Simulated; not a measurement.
Theory: DFT PBE, scalar-relativistic, plane waves, PAW. Settings: cutoff 420 eV, Γ-centred meshes spaced at most about 0.3 Å⁻¹, and about 0.25 Å⁻¹ or finer for metals (2π included), Gaussian smearing. No spin polarisation.

Each guess is relaxed in cell and atoms at zero pressure, on a coarse mesh first where it starts far from rest and then on a converged one. The steps can't lower the symmetry of the start, but it can rise. Energies are static (0 K, no zero-point motion).

Two unrelaxed guesses for Zr2Ge2W:

A.

```yaml
crystal:
  lattice:
    - [3.76034, 0.00000, 0.00000]
    - [-1.88017, 3.25655, 0.00000]
    - [0.00000, 0.00000, 7.60972]
  atoms:
    - { symbol: Zr, position: [0.33333, 0.66667, 0.20546] }
    - { symbol: Zr, position: [0.33333, 0.66667, 0.79454] }
    - { symbol: Ge, position: [0.66667, 0.33333, 0.00000] }
    - { symbol: Ge, position: [0.00000, 0.00000, 0.00000] }
    - { symbol: W, position: [0.00000, 0.00000, 0.50000] }
```

B.

```yaml
crystal:
  lattice:
    - [3.87156, 0.00000, 0.00000]
    - [-1.93578, 3.35287, 0.00000]
    - [0.00000, 0.00000, 7.42891]
  atoms:
    - { symbol: Zr, position: [0.00000, 0.00000, 0.25783] }
    - { symbol: Zr, position: [0.00000, 0.00000, 0.74217] }
    - { symbol: Ge, position: [0.33333, 0.66667, 0.50000] }
    - { symbol: Ge, position: [0.66667, 0.33333, 0.50000] }
    - { symbol: W, position: [0.00000, 0.00000, 0.00000] }
```

Question: Which guess leads to the lower structure, and by how much?

Answer: A ends lower, by 0.64 eV/atom. A: P-6m2 at 18.6 Å³/atom → P-6m2 at 20.5 Å³/atom; B: P6/mmm at 19.3 Å³/atom → P6/mmm at 23.7 Å³/atom. Counting Ge atoms around W and Zr (those within 1.25 times the shortest such distance or 1.15 times the sum of covalent radii, 1.27 where that leaves under three; the shortest distance is added where it exceeds 1.18 times the sum of covalent radii), the end of A has Zr 6, W 2 and the end of B has Zr 6, W 12 from 4.9 Å. The end of A and the end of B both hold Ge–Ge nets. End of A. Conventional cell: a = 4.484 Å, c = 5.876 Å. Zr is surrounded by 1 Zr at 2.84 Å, 3 W at 2.95 Å, 6 Ge at 3.00 Å and 1 Zr at 3.03 Å; around Ge on its first site lie 3 Ge at 2.59 Å and 6 Zr at 3.00 Å; W is surrounded by 2 Ge at 2.94 Å and 6 Zr at 2.95 Å; 1 more site not described. End of B. Conventional cell: a = 3.998 Å, c = 8.572 Å. Around Zr lie 1 W at 2.48 Å and 6 Ge at 2.93 Å; Ge has 3 Ge at 2.31 Å and 6 Zr at 2.93 Å; W has 2 Zr at 2.48 Å.

Ends held by symmetry can be saddle points. Neither end is the lowest form computed: that has space group R-3m (No. 166) and lies 0.37 eV/atom below the better end. Even the lowest of the cells shown lies +0.42 eV/atom against the elements. Spin–orbit coupling, which can matter for W, is left out. Some candidate types were left out of the draw beforehand, so a known form may be missing.
